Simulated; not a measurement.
Band structure of Lu

```
Lu
1.0
    -1.94997    1.94997    1.94997
     1.94997   -1.94997    1.94997
     1.94997    1.94997   -1.94997
Lu
1
Direct
  0.00000 0.00000 0.00000
```

The cell was built from the bcc type and relaxed in the same program, and has space group Im-3m; it needn't be a known or the stable phase.

No spin–orbit coupling, which matters for the heavy atoms here.

The calculation used DFT, r2SCAN, all-electron LAPW, scalar-relativistic.

Settings: a Γ-centred 15×15×15 k mesh, Fermi–Dirac smearing of 0.08 eV, basis error target 0.5 meV/atom, no spin polarisation.

Points in fractions of the reciprocal vectors of this cell: Γ (0, 0, 0), H (0.5, -0.5, 0.5), N (0, 0, 0.5), P (0.25, 0.25, 0.25). The path joins them by straight lines in the order Γ–H–N–Γ–P–H–P–N; legs that retrace an earlier one aren't tabulated. Energies are in eV from the Fermi level.

(1) Metal or insulator at this level of theory?

(2) Tabulate bands 13 to 20, counted from the lowest band of the run, along the path.

Answers

(1) No gap opens: metallic or semimetallic.

(2) 
```csv
k (1/Å),point,band 13,band 14,band 15,band 16,band 17,band 18,band 19,band 20
0.00,Γ,-5.29,-5.20,-5.20,-5.20,-5.18,2.45,2.45,2.45
0.32,,-5.28,-5.21,-5.20,-5.20,-5.20,2.29,2.29,2.76
0.64,,-5.24,-5.23,-5.21,-5.21,-4.21,1.60,2.20,2.20
0.97,,-5.24,-5.24,-5.22,-5.22,-2.29,-0.08,2.74,2.74
1.29,,-5.25,-5.21,-5.20,-5.20,-1.45,-1.18,4.10,4.10
1.61,H,-5.25,-5.20,-5.20,-5.20,-1.56,-1.56,5.92,5.92
1.84,,-5.25,-5.21,-5.20,-5.20,-1.42,-1.40,4.15,4.52
2.07,,-5.24,-5.22,-5.21,-5.20,-1.17,-1.03,2.57,2.95
2.29,,-5.22,-5.22,-5.21,-5.21,-1.55,-0.49,1.69,2.51
2.52,,-5.22,-5.21,-5.21,-5.20,-2.23,0.05,0.88,3.62
2.75,N,-5.22,-5.21,-5.21,-5.19,-2.52,0.28,0.60,4.43
2.98,,-5.23,-5.22,-5.21,-5.19,-2.96,0.33,0.74,4.51
3.21,,-5.24,-5.23,-5.21,-5.19,-4.07,0.80,1.14,4.37
3.43,,-5.25,-5.22,-5.22,-5.21,-5.19,1.65,1.69,3.60
3.66,,-5.29,-5.21,-5.20,-5.20,-5.19,2.22,2.30,2.75
3.89,Γ,-5.29,-5.20,-5.20,-5.20,-5.18,2.45,2.45,2.45
4.17,,-5.28,-5.21,-5.20,-5.20,-5.19,2.12,2.12,2.96
4.45,,-5.24,-5.21,-5.21,-5.20,-4.71,1.22,1.22,4.40
4.73,,-5.25,-5.22,-5.21,-5.21,-2.99,0.37,0.37,4.98
5.01,,-5.24,-5.23,-5.21,-5.21,-1.18,-0.10,-0.10,5.37
5.28,P,-5.24,-5.23,-5.23,-5.23,-0.23,-0.23,-0.23,4.75
5.56,,-5.22,-5.22,-5.22,-5.22,-0.59,-0.25,-0.25,5.32
5.84,,-5.22,-5.22,-5.22,-5.21,-0.48,-0.40,-0.40,4.83
6.12,,-5.24,-5.22,-5.22,-5.20,-0.83,-0.83,0.84,4.66
6.40,,-5.25,-5.21,-5.21,-5.20,-1.34,-1.34,3.30,5.17
6.68,H,-5.25,-5.20,-5.20,-5.20,-1.56,-1.56,5.92,5.92
8.08,P,-5.24,-5.23,-5.23,-5.23,-0.23,-0.23,-0.23,4.75
8.24,,-5.23,-5.23,-5.22,-5.22,-0.56,-0.21,-0.14,5.09
8.40,,-5.23,-5.22,-5.22,-5.21,-1.24,-0.09,0.05,5.00
8.56,,-5.23,-5.21,-5.21,-5.21,-1.91,0.08,0.30,4.71
8.72,,-5.22,-5.21,-5.21,-5.20,-2.36,0.22,0.52,4.50
8.88,N,-5.22,-5.21,-5.21,-5.19,-2.52,0.28,0.60,4.43
```

The run behind this took 19 s of wall time on one thread of Intel Xeon Platinum 8488C (Sapphire Rapids). Command: `dft run input.yaml --threads 1 --pin off --max-ram 2048MiB --backend cpu --events-out ev --progress --plain --runs-dir out`. The host was shared, and the program was a development build.
